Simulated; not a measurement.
input.yaml

```yaml
crystal:
  lattice:
    - [2.4573398839, 0.0, 0.0]
    - [0.0, 2.4573398839, 0.0]
    - [0.0, 0.0, 2.4573398839]
  atoms:
    - { symbol: Ru, position: [0.0, 0.0, 0.0] }
hamiltonian:
  xc: rpbe
  pseudopotentials:
    kind: paw
    paw:
      Ru: "pseudopotentials/Ru.paw"
basis:
  ecutwfc: 420
  fft_grid_basis: typed
kpoints:
  mp_grid: { grid: [14, 14, 14], shift: [0, 0, 0] }
magnetization:
  spin_polarized: false
scf:
  occupations: { method: fermi_dirac, width: 0.1 }
  lower_state_search: "off"
output:
  stress: true
```

Output

```
Engine: dft, x86_64-unknown-linux-gnu
Pseudopotentials: kind: paw
Pseudopotential: Ru, paw, valence charge 16, recommended cutoff 420 eV (normal) 
Functional definition: RPBE
  parameter kappa = 0.804
  parameter beta = 0.06672455060314922
  exchange = rpbe_x(kappa = kappa, mu = beta*pi^2/3)
  correlation = pbe_c(beta = beta)
Crystal: 1 atoms, lattice volume = 14.839 Å³
Basis set: ecut = 420 eV, 257 PW (Γ)
Bands: 12, of which v1, the nominal top of the filled ones, is band 8 counted from 1 (7 counted from 0)
Symmetry: 48 space group operations
Space group: Pm-3m (ITA 221), of the structure as read, at distance tolerance 2.5e-5 Å
k-points: 120 of 2744
Non-local potential: Ru, projectors of the file, l = 0: 3, l = 1: 2, l = 2: 2, l = 3: 1
PAW form: soft (Blöchl's): semilocal exchange-correlation on the pseudo side does not see the compensation charge
PAW frozen core: Ru, regenerated for the run's functional, and the local potential with it (the file was generated under x = pbe(κ = 0.804, μ = 0.2195149727645171), c = pbe(β = 0.06672455060314922))
PAW one-centre angular grid: Ru, 590 points (default); XC on 64 Gauss nodes
Initial density: superposition of atomic densities (neutral atoms: chi_scale 0, normalization atom), corrected by the library's trained network
Initial wavefunctions: pseudopotential atomic-orbital guess
Functional: x = rpbe, c = pbe(β = 0.06672455060314922)
SCF iter   1: F=—  HF=-5884.817614 eV  |F-HF|=—  |Δ(HF+E_count)|=         —  Δρ=9.11e-3  dr2=2.42e-3  ethr=1.77e-3  ⟨swp⟩=5.0  Hψ=8053  notcnv=0
SCF iter   2: F=—  HF=-5884.817490 eV  |F-HF|=—  |Δ(HF+E_count)|=   1.24e-4  Δρ=5.16e-3  dr2=8.55e-4  ethr=1.51e-5  ⟨swp⟩=2.3  Hψ=2973  notcnv=0
SCF iter   3: F=—  HF=-5884.817888 eV  |F-HF|=—  |Δ(HF+E_count)|=   3.97e-4  Δρ=5.32e-4  dr2=2.88e-5  ethr=5.35e-6  ⟨swp⟩=2.4  Hψ=1986  notcnv=0
SCF iter   4: F=—  HF=-5884.817882 eV  |F-HF|=—  |Δ(HF+E_count)|=   5.87e-6  Δρ=2.29e-4  dr2=4.48e-6  ethr=1.80e-7  ⟨swp⟩=2.0  Hψ=2291  notcnv=0
SCF iter   5: F=—  HF=-5884.817882 eV  |F-HF|=—  |Δ(HF+E_count)|=   1.89e-8  Δρ=7.60e-5  dr2=5.33e-7  ethr=2.80e-8  ⟨swp⟩=2.2  Hψ=2144  notcnv=0
SCF iter   6: F=-5884.817882 eV  HF=-5884.817882 eV  |F-HF|=2.82e-9  |Δ(HF+E_count)|=   6.86e-8  Δρ=1.33e-5  dr2=1.38e-8  ethr=6.25e-10  ⟨swp⟩=4.0  Hψ=4760  notcnv=0
SCF 1 converged in 6 iterations: F = -5884.817882 eV  dr2 = 1.38e-8
SCF converged after 6 iterations
Free energy (F): -5884.817882 eV
Harris-Foulkes:  -5884.817882 eV  (|F-HF|=2.82e-9)
Internal energy: -5884.769882 eV  (E = F + TS)
E sigma→0 (E₀):  -5884.793882 eV
Entropy (-TS):   -0.048000 eV (-48.000 meV/atom)
Fermi energy:    21.430808 eV
--- Per-component energies (eV) ---
  E_band       = -85.681277
  E_kinetic    = 517.945908
  E_local      = -1432.696622  (includes V_loc(G=0)·N_el)
  E_nonlocal   = 345.075987
  E_hartree    = 473.123713
  E_xc         = -190.744964
  E_vxc        = -239.182921  (∫ρ·V_xc dr)
  E_paw        = -3469.227590  (= ΣΔE_a)
  E_vpaw       = -223.067790  (= ΣTr[D̂ρ^β])
  E_aug_tail   = -0.000151  (compensation charges beyond the density's cutoff)
  E_ewald      = -2128.145966
  E_core_change = -0.100197  (= ΣΔE_core)
  E_smearing   = -0.048000  (= −TS)
  E_closure    = 0.000000  (closes the sum)
  Σ components = -5884.817882   (vs F -5884.817882, Δ=0.00e0)
--- Stress (GPa, compression-positive) ---
       21.058059       0.000000       0.000000
        0.000000      21.058059       0.000000
        0.000000       0.000000      21.058059
  P = ⅓ Tr σ = 21.0581 GPa (210.581 kbar)
```

Cost: the RPBE equation of state behind this took 0.95 s on 2 threads of Intel Xeon Platinum 8259CL (Skylake/Cascade Lake). The host was shared, and the program was a development build.
